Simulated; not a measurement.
137Ba NMR of the central transition in Ba3MgNb2O9

Cell: an entry of the Crystallography Open Database (COD), its atoms then relaxed with PBE in this cell.

```cif
data_Ba3MgNb2O9
_symmetry_space_group_name_H-M 'P-3m1'
_symmetry_Int_Tables_number 164
_cell_length_a 5.7740
_cell_length_b 5.7740
_cell_length_c 7.0868
_cell_angle_alpha 90.000
_cell_angle_beta 90.000
_cell_angle_gamma 120.000
loop_
_atom_site_label
_atom_site_type_symbol
_atom_site_symmetry_multiplicity
_atom_site_Wyckoff_symbol
_atom_site_fract_x
_atom_site_fract_y
_atom_site_fract_z
Ba1 Ba 2 d 0.3333 0.6667 0.6669
Ba3 Ba 1 a 0.0000 0.0000 0.0000
Mg Mg 1 b 0.0000 0.0000 0.5000
Nb Nb 2 d 0.3333 0.6667 0.1791
O7 O 6 i 0.1712 0.8288 0.3262
O13 O 3 e 0.5000 0.0000 0.0000
```

One atom of each set is listed.

The numbers come from a DFT calculation (r2SCAN, plane waves and PAW, scalar-relativistic, 500 eV cutoff, Γ-centred 4×4×3 k-points, Fermi–Dirac smearing 0.02 eV).

137Ba has I = 3/2 and Q = 236.0 mb (Pyykkö 2018); at 21.1 T its Larmor frequency is ν₀ = 100.5 MHz (from the bare nuclear moment; shielding lowers the observed one by a per cent or two). Only the quadrupole interaction is simulated: positions count from each site's isotropic chemical shift, and J coupling is left out, as are shift anisotropy and dipolar coupling, which fast spinning averages.

Problem. What does the 137Ba spectrum (fast magic-angle spinning) show for each site?

Solution. 

| site | first shell | C_Q (MHz) | η | P_Q (MHz) | δ_QIS (ppm) | breadth (kHz) |
| --- | --- | --- | --- | --- | --- | --- |
| Ba1 | 12 O at 2.89–2.91 Å | 2.02 | 0.00 | 2.02 | -10.1 | 2.18 |
| Ba3 | 12 O at 2.88–2.89 Å | -1.57 | 0.00 | 1.57 | -6.14 | 1.32 |

δ_QIS = −(ν_Q²/30ν₀²)[I(I+1) − 3/4](1 + η²/3) × 10⁶ ppm with ν_Q = 3|C_Q|/[2I(2I−1)]; it falls as 1/B₀² in ppm, and the breadth as 1/B₀ in kHz.

An axis of threefold or higher order runs through Ba1 and Ba3, so V_zz lies along it and η is zero.

Without spin–orbit coupling (the program notes it for Ba) the gradients can shift by some per cent, and by up to a factor of two, as the program warns. The database positions were far from equilibrium, so the relaxed structure may not be the compound's real one.

Run time: the run behind this (15 atoms in its input) took 35 s of wall time on one thread of Arm Neoverse V1. Launch command: `dft run input.yaml --threads 1 --pin off --max-ram 2560MiB --backend cpu --events-out ev --progress --plain --runs-dir out`. The host was shared with other jobs. The program was a development build.
